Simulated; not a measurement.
An input:

```yaml
crystal:
  lattice:
    - [2.4823722783, 0.0, 0.0]
    - [-1.2411861392, 2.1497974546, 0.0]
    - [0.0, 0.0, 8.0804732631]
  atoms:
    - { symbol: Co, position: [1.0, 1.0, 0.0] }
    - { symbol: Co, position: [1.0, 1.0, 0.5] }
    - { symbol: Co, position: [0.3333333333, 0.6666666667, 0.25] }
    - { symbol: Co, position: [0.6666666667, 0.3333333333, 0.75] }
hamiltonian:
  xc: lda
  pseudopotentials:
    kind: paw
    paw:
      Co: "pseudopotentials/Co.paw"
basis:
  ecutwfc: 420
  fft_grid_basis: typed
kpoints:
  mp_grid: { grid: [17, 17, 5], shift: [0, 0, 0] }
magnetization:
  spin_polarized: false
scf:
  occupations: { method: fermi_dirac, width: 0.1 }
  lower_state_search: "off"
output:
  stress: true
```

and its output:

```
Warning: the record states the generating functional pbe (its physics header spells it `PBE`), which answers neither for hamiltonian.xc's functional nor for the lda family's — results may be inconsistent (PPs are generated against a specific XC)
Engine: dft, aarch64-unknown-linux-gnu
Pseudopotentials: kind: paw
Pseudopotential: Co, paw, valence charge 17, recommended cutoff 420 eV (normal) 
Functional definition: SPW92
  exchange = slater_x
  correlation = pw_c
Crystal: 4 atoms, lattice volume = 43.122 Å³
Basis set: ecut = 420 eV, 813 PW (Γ)
Bands: 41, of which v1, the nominal top of the filled ones, is band 34 counted from 1 (33 counted from 0)
Symmetry: 24 space group operations
Space group: P63/mmc (ITA 194), of the structure as read, at distance tolerance 3.5e-5 Å
k-points: 99 of 1445
Non-local potential: Co, projectors of the file, l = 0: 3, l = 1: 2, l = 2: 3, l = 3: 1
PAW form: soft (Blöchl's): semilocal exchange-correlation on the pseudo side does not see the compensation charge
PAW frozen core: Co, regenerated for the run's functional, and the local potential with it (the file was generated under x = pbe(κ = 0.804, μ = 0.2195149727645171), c = pbe(β = 0.06672455060314922))
PAW one-centre angular grid: Co, 590 points (default); XC on 64 Gauss nodes
Initial density: superposition of atomic densities (neutral atoms: chi_scale 0, normalization atom), corrected by the library's trained network
Initial wavefunctions: pseudopotential atomic-orbital guess
Functional: x = slater, c = lda
SCF iter   1: F=—  HF=-20250.394199 eV  |F-HF|=—  |Δ(HF+E_count)|=         —  Δρ=2.38e-2  dr2=1.24e-1  ethr=1.77e-3  ⟨swp⟩=4.9  Hψ=12066  notcnv=0  defer=7
SCF iter   2: F=—  HF=-20250.378075 eV  |F-HF|=—  |Δ(HF+E_count)|=   1.61e-2  Δρ=6.34e-3  dr2=1.14e-2  ethr=1.82e-4  ⟨swp⟩=2.5  Hψ=6808  notcnv=0  defer=11
SCF iter   3: F=—  HF=-20250.377290 eV  |F-HF|=—  |Δ(HF+E_count)|=   7.85e-4  Δρ=2.03e-3  dr2=1.38e-3  ethr=1.68e-5  ⟨swp⟩=1.0  Hψ=4048  notcnv=0  defer=11
SCF iter   4: F=—  HF=-20250.377147 eV  |F-HF|=—  |Δ(HF+E_count)|=   1.43e-4  Δρ=3.58e-4  dr2=3.94e-5  ethr=2.03e-6  ⟨swp⟩=1.2  Hψ=4254  notcnv=0  defer=11
SCF iter   5: F=—  HF=-20250.377180 eV  |F-HF|=—  |Δ(HF+E_count)|=   3.26e-5  Δρ=1.75e-4  dr2=8.84e-6  ethr=5.79e-8  ⟨swp⟩=2.0  Hψ=5914  notcnv=0  defer=11
SCF iter   6: F=—  HF=-20250.377178 eV  |F-HF|=—  |Δ(HF+E_count)|=   1.84e-6  Δρ=6.20e-5  dr2=1.43e-6  ethr=1.30e-8  ⟨swp⟩=2.0  Hψ=5133  notcnv=0  defer=11
SCF iter   7: F=—  HF=-20250.377178 eV  |F-HF|=—  |Δ(HF+E_count)|=   3.90e-9  Δρ=2.51e-5  dr2=1.39e-7  ethr=2.10e-9  ⟨swp⟩=1.0  Hψ=4048  notcnv=0  defer=11
SCF iter   8: F=-20250.377178 eV  HF=-20250.377178 eV  |F-HF|=7.03e-9  |Δ(HF+E_count)|=   2.43e-8  Δρ=7.48e-6  dr2=9.13e-9  ethr=1.47e-10  ⟨swp⟩=4.0  Hψ=14191  notcnv=0
SCF 1 converged in 8 iterations: F = -20250.377178 eV  dr2 = 9.13e-9
SCF converged after 8 iterations
Free energy (F): -20250.377178 eV
Harris-Foulkes:  -20250.377178 eV  (|F-HF|=7.03e-9)
Internal energy: -20250.036269 eV  (E = F + TS)
E sigma→0 (E₀):  -20250.206724 eV
Entropy (-TS):   -0.340909 eV (-85.227 meV/atom)
Fermi energy:    18.300696 eV
--- Per-component energies (eV) ---
  E_band       = -981.839347
  E_kinetic    = 1816.873119
  E_local      = -11303.369102  (includes V_loc(G=0)·N_el)
  E_nonlocal   = 1831.479566
  E_hartree    = 4720.269052
  E_xc         = -630.676802
  E_vxc        = -818.729999  (∫ρ·V_xc dr)
  E_paw        = -5804.605932  (= ΣΔE_a)
  E_vpaw       = -1948.635908  (= ΣTr[D̂ρ^β])
  E_aug_tail   = 0.000111  (compensation charges beyond the density's cutoff)
  E_ewald      = -10881.679283
  E_core_change = 1.673002  (= ΣΔE_core)
  E_smearing   = -0.340909  (= −TS)
  E_closure    = 0.000000  (closes the sum)
  Σ components = -20250.377178   (vs F -20250.377178, Δ=0.00e0)
--- Stress (GPa, compression-positive) ---
      -26.836775       0.000000       0.000000
        0.000000     -26.836775       0.000000
        0.000000       0.000000     -27.107066
  P = ⅓ Tr σ = -26.9269 GPa (-269.269 kbar)
```

Cost: the run behind this (4 atoms in its input) took 6.6 s (wall time) on 2 threads (processor not recorded). The program was a development build.
